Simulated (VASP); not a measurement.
Set up this calculation in VASP 6.6.1, as the native input.

| Quantity | Value |
| --- | --- |
| Task | work function |
| Functional | PBE |
| Dispersion | D3(BJ) |
| Potentials or basis | VASP PAW PBE potentials, release 64 (Si, H) |
| Cutoff | 520 eV |
| k mesh | 10 × 10 × 1 |
| Occupations | gaussian, width 0.05 eV |
| Spin | no spin polarisation |
| Dipole correction | yes |
| Further INCAR settings | ALGO = Fast; EDIFF = 1e-06 |

The structure of Si8H lies in POSCAR:

```
Si8H                                    
1.0
    3.8324339100      0.0000000000      0.0000000000
   -1.9162169100      3.3189851700      0.0000000000
    0.0000000000      0.0000000000     30.3404233700
  Si              H             
     8     1
Direct
     0.0000000000000000    0.0000000000000000    0.3580612772019017
     0.6666669999999968    0.3333330000000032    0.3833051210450780
     0.6666669999999968    0.3333330000000032    0.4606341329342596
     0.3333330000000032    0.6666669999999968    0.4864303851686811
     0.3333330000000032    0.6666669999999968    0.5640058703092158
     0.0000000000000000    0.0000000000000000    0.5892921728497479
     0.0000000000000000    0.0000000000000000    0.6672596279758292
     0.6666669999999968    0.3333330000000032    0.6879540131312720
     0.0000000000000000    0.0000000000000000    0.3085064193840076
```

The cell was built by a generator and needn't be a form met in nature.

These files were run (other wordings do the same):

INCAR

```
SYSTEM = Si8H
PREC = Accurate
ENCUT = 520
EDIFF = 1E-6
ISMEAR = 0
SIGMA = 0.05
LREAL = .False.
LASPH = .True.
NELM = 60
ALGO = Fast
ISIF = 2
LWAVE = .False.
LCHARG = .True.
LDIPOL = .True.
IDIPOL = 3
DIPOL = 0.5 0.5 0.501
GGA = PE
IVDW = 12
LELF = .True.
LVHAR = .True.
LVACPOTAV = .True.
```

KPOINTS

```
regular mesh
0
Gamma
  10 10 1
  0 0 0
```

Potentials or basis: VASP PAW PBE potentials, release 64 (Si, H).

Launch:

```console
$ cat potpaw_PBE.64/Si/POTCAR potpaw_PBE.64/H/POTCAR > POTCAR
$ mpirun -np 1 vasp_std > vasp.out
```

Results of the run:

```yaml
Largest_force: 0.005 eV/Å
Band_gap_on_the_k_mesh: none (metal or under the smearing width)
Dispersion_energy_per_atom: -0.251 eV
Work_function_of_the_upper_face: 4.59 eV
Work_function_of_the_lower_face: 4.38 eV
```

Wall time 2.4 min on 1 thread of Intel(R) Xeon(R) 6975P-C (Granite Rapids) (shared host), peak memory 0.48 GiB.
